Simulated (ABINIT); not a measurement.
# Si3S (P1) in ABINIT: single point with LDA

Aim: the single point of Si3S with LDA.

Everything below comes from runs of ABINIT 10.8.3 (patched build). Logs are shortened: lines on timing, memory, paths and dates and some standing lists are left out, and cuts for length are marked. The log counts tension as positive stress, the text compression.

## 1. The cell of the first run

The typed cell holds 4 atoms: a = 4.374 Å, b = 4.374 Å, c = 4.374 Å, α = 109.47°, β = 109.47°, γ = 109.47°.

The cell was built by a generator and needn't be a form met in nature.

## 2. Single point, LDA (atoms moved at random)

run.abi

```
# Pseudopotentials
pp_dirpath "./"
pseudos "Si.upf, S.upf"

# Structure
acell 3*1.0 Angstrom
rprim
    -2.5254800000     2.5254800000     2.5254800000
     2.5254800000    -2.5254800000     2.5254800000
     2.5254800000     2.5254800000    -2.5254800000
ntypat 2
znucl 14 16
natom 4
typat 1 1 1 2
xred
    -0.0393410000     0.4831380000     0.4739750000
     0.4488450000    -0.0130970000     0.4804130000
     0.4895610000     0.4627760000     0.0172430000
     0.0045480000     0.0231560000    -0.0030040000
chkprim 0
chksymtnons 0
tolsym 1.0e-6

# Plane-wave basis
ecut 27.0

# k points
kptopt 1
ngkpt 6 6 6
nshiftk 1
shiftk 0.0 0.0 0.0

# Exchange and correlation
ixc 7

# Bands and occupations
nband 13
occopt 3
tsmear 0.05 eV

# SCF cycle
nstep 100
tolvrs 1.0e-10

# Output
iomode 3
prtwf 0
prtden 0
prteig 0
prtebands 0
enunit 2
prtvol 2
```

Potentials or basis: PseudoDojo NC SR LDA v0.4.1 standard.

Started as:

```bash
> abinit run.abi > log 2>&1
```

run.abo:

```text
.Version 10.8.3 of ABINIT
 Symmetries : space group P1 (#  1); Bravais aP (primitive triclinic)
================================================================================
 Values of the parameters that define the memory need of the present run
     intxc =       0    ionmov =       0      iscf =       7    lmnmax =       6
     lnmax =       6     mgfft =      40  mpssoang =       3    mqgrid =    3001
     natom =       4  nloc_mem =       1    nspden =       1   nspinor =       1
    nsppol =       1      nsym =       1    n1xccc =    2501    ntypat =       2
    occopt =       3   xclevel =       1
       mpw =        2948          nfft =       64000          nkpt =         112
================================================================================
================================================================================

--------------------------------------------------------------------------------
------------- Echo of variables that govern the present computation ------------
--------------------------------------------------------------------------------
 -outvars: echo values of preprocessed input variables --------
            acell      1.8897261259E+00  1.8897261259E+00  1.8897261259E+00 Bohr
              amu      2.80855000E+01  3.20660000E+01
          chkprim           0
      chksymtnons           0
             ecut      2.70000000E+01 Hartree
           enunit           2
              ixc           7
         kptrlatt        6    0    0      0    6    0      0    0    6
          kptrlen      4.95969167E+01
            natom           4
            nband          13
            ngfft          40      40      40
             nkpt         112
            nstep         100
             nsym           1
           ntypat           2
           occopt           3
           prtden           0
        prtebands           0
           prteig           0
           prtvol           2
            prtwf           0
            rprim     -2.5254800000E+00  2.5254800000E+00  2.5254800000E+00
                       2.5254800000E+00 -2.5254800000E+00  2.5254800000E+00
                       2.5254800000E+00  2.5254800000E+00 -2.5254800000E+00
          spgroup           1
           tolsym      1.00000000E-06
           tolvrs      1.00000000E-10
           tsmear      1.83746611E-03 Hartree
            typat      1  1  1  2
           xangst      2.5165246479E+00 -1.2249588192E-01 -7.6213935440E-02
                       4.6648141080E-02  2.3798987054E+00 -1.1280056420E-01
                      -2.4098130160E-02  1.1119183344E-01  2.3615611951E+00
                       3.9407589920E-02 -5.4580673760E-02  7.7552439840E-02
            xcart      4.7555423737E+00 -2.3148366838E-01 -1.4402346496E-01
                       8.8152210924E-02  4.4973567606E+00 -2.1316217319E-01
                      -4.5538866149E-02  2.1012211264E-01  4.4627038883E+00
                       7.4469552231E-02 -1.0314252517E-01  1.4655287169E-01
             xred     -3.9341000000E-02  4.8313800000E-01  4.7397500000E-01
                       4.4884500000E-01 -1.3097000000E-02  4.8041300000E-01
                       4.8956100000E-01  4.6277600000E-01  1.7243000000E-02
                       4.5480000000E-03  2.3156000000E-02 -3.0040000000E-03
            znucl       14.00000   16.00000

================================================================================

 chkinp: Checking input parameters for consistency.

================================================================================
== DATASET  1 ==================================================================

--- !DatasetInfo
iteration_state: {dtset: 1, }
dimensions: {natom: 4, nkpt: 112, mband: 13, nsppol: 1, nspinor: 1, nspden: 1, mpw: 2948, }
cutoff_energies: {ecut:  27.0, pawecutdg:  -1.0, }
electrons: {nelect:   1.80000000E+01, charge:   0.00000000E+00, occopt:   3.00000000E+00, tsmear:   1.83746611E-03, }
meta: {optdriver: 0, ionmov: 0, optcell: 0, iscf: 7, paral_kgb: 0, }
...

 Exchange-correlation functional for the present dataset will be:
  LDA: Perdew-Wang 92 LSD fit to Ceperley-Alder data - ixc=7
  J.P.Perdew and Y.Wang, PRB 45, 13244 (1992)

 Real(R)+Recip(G) space primitive vectors, cartesian coordinates (Bohr,Bohr^-1):
 R(1)= -4.7724655  4.7724655  4.7724655  G(1)=  0.0000000  0.1047677  0.1047677
 R(2)=  4.7724655 -4.7724655  4.7724655  G(2)=  0.1047677  0.0000000  0.1047677
 R(3)=  4.7724655  4.7724655 -4.7724655  G(3)=  0.1047677  0.1047677  0.0000000
[... 462 lines left out ...]
   2.00000    2.00000    2.00000    2.00000    2.00000    2.00000    2.00000    2.00000
   2.00000    2.00000    0.00000    0.00000    0.00000
 kpt#   2, nband= 13, wtk=  0.00926, kpt=  0.1667  0.0000  0.0000 (reduced coord)
  -0.30069   -0.07885    0.03832    0.05601    0.06416    0.10741    0.13587    0.14697
   0.19833    0.22480    0.32907    0.35839    0.36214
      occupation numbers for kpt#   2
   2.00000    2.00000    2.00000    2.00000    2.00000    2.00000    2.00000    2.00000
   2.00000    2.00000    0.00000    0.00000    0.00000
 kpt#   3, nband= 13, wtk=  0.00926, kpt=  0.3333  0.0000  0.0000 (reduced coord)
  -0.28225   -0.11625   -0.00893    0.03101    0.04887    0.12648    0.15448    0.16317
   0.25390    0.29395    0.32421    0.33850    0.39446
      occupation numbers for kpt#   3
   2.00000    2.00000    2.00000    2.00000    2.00000    2.00000    2.00000    2.00000
[... 640 lines left out ...]
      occupation numbers for kpt# 110
   2.00000    2.00000    2.00000    2.00000    2.00000    2.00000    2.00000    2.00000
   1.99426    0.00000    0.00000    0.00000    0.00000
 kpt# 111, nband= 13, wtk=  0.00926, kpt=  0.3333  0.5000  0.5000 (reduced coord)
  -0.26052   -0.09616   -0.06463   -0.00261    0.02301    0.05610    0.15303    0.20295
   0.23444    0.33513    0.43464    0.45070    0.45715
      occupation numbers for kpt# 111
   2.00000    2.00000    2.00000    2.00000    2.00000    2.00000    2.00000    2.00000
   2.00000    0.00000    0.00000    0.00000    0.00000
 kpt# 112, nband= 13, wtk=  0.00463, kpt=  0.5000  0.5000  0.5000 (reduced coord)
  -0.25690   -0.07276   -0.05939   -0.01087   -0.00589    0.00362    0.21767    0.22580
   0.22867    0.29074    0.43328    0.43850    0.44575
      occupation numbers for kpt# 112
   2.00000    2.00000    2.00000    2.00000    2.00000    2.00000    2.00000    2.00000
   2.00000    0.00001    0.00000    0.00000    0.00000
 Fermi (or HOMO) energy (eV) =   7.27147   Average Vxc (eV)= -10.67491
 Eigenvalues (   eV  ) for nkpt= 112  k points:
 kpt#   1, nband= 13, wtk=  0.00463, kpt=  0.0000  0.0000  0.0000 (reduced coord)
  -8.38474   -1.57476    1.56555    1.88812    1.97782    3.22906    3.86711    4.20537
   4.35886    4.68122    8.40680    8.52081    8.66979
 kpt#   2, nband= 13, wtk=  0.00926, kpt=  0.1667  0.0000  0.0000 (reduced coord)
  -8.18223   -2.14570    1.04265    1.52415    1.74595    2.92279    3.69730    3.99919
   5.39681    6.11724    8.95434    9.75221    9.85420
 kpt#   3, nband= 13, wtk=  0.00926, kpt=  0.3333  0.0000  0.0000 (reduced coord)
  -7.68030   -3.16331   -0.24312    0.84395    1.32979    3.44158    4.20351    4.44009
   6.90897    7.99865    8.82220    9.21097   10.73390
 kpt#   4, nband= 13, wtk=  0.00463, kpt=  0.5000  0.0000  0.0000 (reduced coord)
  -7.34357   -3.72144   -0.73107    0.59386    1.15990    3.24862    4.78457    5.55478
   6.97900    7.42848    8.80459   10.53534   12.12461
 kpt#   5, nband= 13, wtk=  0.00926, kpt=  0.0000  0.1667  0.0000 (reduced coord)
  -8.18612   -2.11225    1.13252    1.36032    1.75525    2.93356    3.66257    4.01564
   5.64206    5.89169    9.05036    9.43482   10.01147
 kpt#   6, nband= 13, wtk=  0.00926, kpt=  0.1667  0.1667  0.0000 (reduced coord)
  -7.83201   -2.77468   -0.33740    0.82481    2.22134    2.78758    4.00725    4.70464
[... 304 lines left out ...]
 kpt# 108, nband= 13, wtk=  0.00926, kpt= -0.1667  0.3333  0.5000 (reduced coord)
  -7.23992   -3.01583   -1.91331    0.72577    1.79416    2.29147    3.28296    5.42701
   6.04125    9.64772   10.34309   11.56924   12.08196
 kpt# 109, nband= 13, wtk=  0.00463, kpt=  0.0000  0.5000  0.5000 (reduced coord)
  -7.37984   -3.59877   -0.68632    0.43649    1.24222    3.11938    4.63977    5.50478
   7.23630    7.30899    9.20700   10.05999   11.90648
 kpt# 110, nband= 13, wtk=  0.00926, kpt=  0.1667  0.5000  0.5000 (reduced coord)
  -7.28446   -3.33398   -1.41590    0.61469    1.74862    2.82564    3.82434    4.11618
   6.97897    9.30747   10.27444   10.84884   11.99875
 kpt# 111, nband= 13, wtk=  0.00926, kpt=  0.3333  0.5000  0.5000 (reduced coord)
  -7.08923   -2.61659   -1.75879   -0.07096    0.62623    1.52668    4.16424    5.52263
   6.37954    9.11942   11.82707   12.26421   12.43977
 kpt# 112, nband= 13, wtk=  0.00463, kpt=  0.5000  0.5000  0.5000 (reduced coord)
  -6.99061   -1.97977   -1.61618   -0.29577   -0.16035    0.09855    5.92302    6.14443
   6.22256    7.91133   11.79013   11.93211   12.12934
 Total charge density [el/Bohr^3]
)     Maximum=    1.8803E-01  at reduced coord.    0.1250    0.1500    0.0000
)Next maximum=    1.8693E-01  at reduced coord.    0.1250    0.1250    0.9750
)     Minimum=    1.4829E-03  at reduced coord.    0.0000    0.0250    0.0000
)Next minimum=    1.8408E-03  at reduced coord.    0.5000    0.4750    0.0250
   Integrated=    1.8000E+01

--- !EnergyTerms
iteration_state     : {dtset: 1, }
comment             : Components of total free energy in Hartree
kinetic             :  8.58343648532976E+00
hartree             :  1.41763651009901E+00
xc                  : -7.87900637742517E+00
Ewald energy        : -2.43996676440747E+01
psp_core            :  1.18633845202003E+00
local_psp           : -6.21452300156115E+00
non_local_psp       :  3.46562257329944E+00
internal            : -2.38401630023128E+01
'-kT*entropy'       : -3.25785630161602E-04
total_energy        : -2.38404887879429E+01
total_energy_eV     : -6.48732748701694E+02
band_energy         :  6.90223904884787E-01
...

 Cartesian components of stress tensor (hartree/bohr^3)
  sigma(1 1)=  1.59638379E-04  sigma(3 2)=  2.29343604E-06
  sigma(2 2)= -3.56017242E-05  sigma(3 1)= -1.20581560E-05
  sigma(3 3)=  5.55598352E-05  sigma(2 1)=  2.95598927E-06

-Cartesian components of stress tensor (GPa)         [Pressure= -1.7613E+00 GPa]
- sigma(1 1)=  4.69672326E+00  sigma(3 2)=  6.74752178E-02
- sigma(2 2)= -1.04743889E+00  sigma(3 1)= -3.54763197E-01
- sigma(3 3)=  1.63462679E+00  sigma(2 1)=  8.69682068E-02

== END DATASET(S) ==============================================================
================================================================================

 -outvars: echo values of variables after computation  --------
            acell      1.8897261259E+00  1.8897261259E+00  1.8897261259E+00 Bohr
           etotal     -2.3840488788E+01
            fcart     -1.1995259782E-03  2.5907784570E-02  1.5336794655E-03
                      -5.8991366051E-03 -3.2382662721E-04  8.0131683931E-03
                       6.9001477337E-03 -3.2000276524E-02 -2.3556534181E-03
                       1.9851484959E-04  6.4163185808E-03 -7.1911944405E-03
            rprim     -2.5254800000E+00  2.5254800000E+00  2.5254800000E+00
                       2.5254800000E+00 -2.5254800000E+00  2.5254800000E+00
                       2.5254800000E+00  2.5254800000E+00 -2.5254800000E+00
           strten      1.5963837878E-04 -3.5601724248E-05  5.5559835179E-05
                       2.2934360369E-06 -1.2058155967E-05  2.9559892672E-06
           xangst      2.5165246479E+00 -1.2249588192E-01 -7.6213935440E-02
                       4.6648141080E-02  2.3798987054E+00 -1.1280056420E-01
                      -2.4098130160E-02  1.1119183344E-01  2.3615611951E+00
                       3.9407589920E-02 -5.4580673760E-02  7.7552439840E-02
             xred     -3.9341000000E-02  4.8313800000E-01  4.7397500000E-01
                       4.4884500000E-01 -1.3097000000E-02  4.8041300000E-01
                       4.8956100000E-01  4.6277600000E-01  1.7243000000E-02
                       4.5480000000E-03  2.3156000000E-02 -3.0040000000E-03
 Calculation completed.
```

Wall time 2.2 min (1 thread of Arm Neoverse V1, shared host); peak memory 0.12 GiB.

What came out:

```yaml
Free_energy: -648.7327 eV
Pressure: -1.8 GPa
Largest_force: 1.688 eV/Å
Band_gap_on_the_k_mesh: none (metal or under the smearing width)
Valence_electrons_inside_the_program's_atomic_spheres: Si 1.72, 1.69, 1.74; S 3.92
```

Forces in eV/Å, atoms in the order of the input:
```
Si  -0.062  1.332  0.079
Si  -0.303 -0.017  0.412
Si   0.355 -1.646 -0.121
S    0.010  0.330 -0.370
```
